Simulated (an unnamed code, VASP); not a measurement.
# One calculation of GaSbH2, two programs

File INCAR:

```
SYSTEM = GaSbH2
PREC = Accurate ; ENCUT = 520
EDIFF = 1E-7 ; ISMEAR = 0
SIGMA = 0.02 ; LREAL = .FALSE.
LASPH = .TRUE. ; NELM = 100
ALGO = Normal ; ISIF = 2
LWAVE = .FALSE. ; LCHARG = .FALSE.
LDIPOL = .TRUE. ; IDIPOL = 3
DIPOL = 0.5 0.5 0.499 ; GGA = PE
IVDW = 12 ; IBRION = 2
NSW = 60 ; EDIFFG = -0.01
```

KPOINTS

```
Automatic mesh
0
G
  9 9 1
  0 0 0
```

The input POSCAR:

```
GaSbH2
1.0
    4.1954524016      0.0000000000      0.0000000000
   -2.0977262008      3.6333683602      0.0000000000
    0.0000000000      0.0000000000     32.0000000000
Ga Sb H
1 1 2
Direct
    0.3333333333      0.6666666667      0.5127250611
    0.6666666667      0.3333333333      0.4868942448
    0.3333333333      0.6666666667      0.5616060360
    0.6666666667      0.3333333333      0.4334621580
```

Input for the unnamed code:

```yaml
crystal:
  lattice:
    - [4.1954524016, 0.0, 0.0]
    - [-2.0977262008, 3.6333683602, 0.0]
    - [0.0, 0.0, 32.0]
  atoms:
    - { symbol: Ga, position: [0.3333333333, 0.6666666667, 0.5127250611] }
    - { symbol: Sb, position: [0.6666666667, 0.3333333333, 0.4868942448] }
    - { symbol: H, position: [0.3333333333, 0.6666666667, 0.561606036] }
    - { symbol: H, position: [0.6666666667, 0.3333333333, 0.433462158] }
  periodic: [true, true, false]
basis:
  ecutwfc: 420
kpoints:
  mp_grid: { grid: [9, 9, 1] }
  band_path:
    path:
      - [0, 0, 0]
      - [0.5, 0, 0]
      - [0.333333333333, 0.333333333333, 0]
      - [0, 0, 0]
    npoints: 8
hamiltonian:
  xc: pbe
  dispersion: d3bj
scf:
  occupations: { method: gaussian, width: 0.02 }
output:
  forces: true
  stress: true
  eigenvalues: true
relax:
  adjacent_minimum: "off"
  f_tol: 0.01
  max_steps: 40
```

Change from the starting cell: biaxial strain -0.040, atoms relaxed.

Alike in both runs: task relaxation of the atoms; functional PBE; dispersion D3(BJ); k mesh 9 × 9 × 1; occupations gaussian, width 0.02 eV; no spin polarisation.

|  | VASP | unnamed code |
| --- | --- | --- |
| version | VASP 6.6.1 | unnamed code |
| potentials or method | VASP PAW PBE potentials, release 64 (Ga_d, Sb, H) | scalar-relativistic, plane waves, PAW |
| plane-wave cutoff (eV) | 520 | 420 |
| valence electrons in the cell | 20 | 30 |

```tsv
	VASP	unnamed code	unnamed code less VASP
gap on the k mesh at the Fermi level, each at its own relaxed structure (eV)	1.74	1.74	-0.004
energy change over the relaxation (meV/atom)	-5	-5	+0.1
```

The two sets of potentials don't hold the same shells in valence. The unnamed code warned: «stress_scf_threshold_loose».

Caveats: spin-orbit coupling is left out, which moves the levels of the heavy elements.
